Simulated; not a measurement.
A decomposition energy, worked out: Al2InAs3

Method: DFT PBE, scalar-relativistic, plane waves, PAW. Settings: cutoff 420 eV, Γ-centred meshes spaced at most about 0.3 Å⁻¹, and about 0.25 Å⁻¹ or finer for metals (2π included), Gaussian smearing. No spin polarisation.

The zero of energy is the elements' standard structures at the same level; no fitted shifts are applied.

These are static total energies at zero pressure. For metals, differences of a few meV/atom aren't resolved. The reference form of As is held partly by dispersion forces, which this level lacks.

A trial structure of Al2InAs3 (reached from: Al and In ordered on zinc blende sites; relaxed: space group P3m1 (No. 156), a = 4.155 Å, c = 10.190 Å) has a formation energy of -0.377 eV/atom. At its composition the lowest mixture among the elements and 3 reference phases computed alike (others may be missing) consists of these:

```json
{"phase": "AlAs (F-43m)", "source": "COD", "ΔE_f (eV/atom)": "-0.487"}
{"phase": "InAs (F-43m)", "source": "Materials Project", "ΔE_f (eV/atom)": "-0.244"}
```

Problem. Write the balanced decomposition and find its energy per atom, per formula unit and per mole of formula units.

Solution. Balancing Al, In and As gives Al2InAs3 → 2 AlAs + InAs. The left side holds 6 atoms, and the products take 4/6 (AlAs) and 2/6 (InAs) of them. The mixture therefore lies at 4/6 × (-0.487) + 2/6 × (-0.244) = -0.406 eV/atom. The reaction energy is -0.406 − (-0.377) = -0.029 eV/atom. Times 6 atoms that is -0.174 eV per Al2InAs3, and times 96.485 it is -17 kJ per mole of Al2InAs3. Decomposition is downhill, so the trial structure is unstable against this mixture. A margin this small is within the errors of the functional.
